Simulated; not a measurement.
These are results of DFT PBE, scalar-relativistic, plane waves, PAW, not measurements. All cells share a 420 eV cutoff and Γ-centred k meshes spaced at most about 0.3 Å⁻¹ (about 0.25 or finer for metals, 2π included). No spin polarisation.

These are static total energies at zero pressure.

Question: Which of these relaxed structures of Sn2TeO2 is the lowest in energy?
A.

Space group P-3m1 (No. 164). a = 4.081 Å, b = 4.081 Å, c = 6.738 Å, α = 90.00°, β = 90.00°, γ = 120.00°
```tsv
atom	site	symmetry	x	y	z
Sn	2d	3m.	0.3333	0.6667	0.2984
Te	1a	-3m.	0.0000	0.0000	0.0000
O	2d	3m.	0.3333	0.6667	0.6112
```

B.

Space group P4/mbm (No. 127). a = 9.126 Å, b = 9.126 Å, c = 3.151 Å, α = 90.00°, β = 90.00°, γ = 90.00°
```csv
atom,site,symmetry,x,y,z
Sn,4h,m.2m,0.6728,0.1728,0.5000
Te,2a,4/m..,0.5000,0.5000,0.0000
O,4g,m.2m,0.2229,0.7229,0.0000
```

Answer: A. The other, B, lies 0.34 eV/atom higher. Counting O or Te atoms around Sn (for each partner element, those within 1.25 times its shortest distance or 1.15 times the sum of covalent radii, where it is the nearest in units of that sum or under 1.3): A has Sn 7; B has Sn 2. Both come from invented guesses. The lowest form computed isn't among them: it has space group I4/mmm (No. 139), 18.7 Å³/atom and lies 137 meV/atom below the best shown.

No dispersion correction is applied, so the spacing and binding between layers, chains or molecules are poorly described (P4/mbm), and this can change margins and order among such cells. Spin–orbit coupling, which can matter for Te, is left out. Cells relaxed within their symmetry can be saddle points. Some types were kept out of the candidates beforehand, so the set may lack a known form.
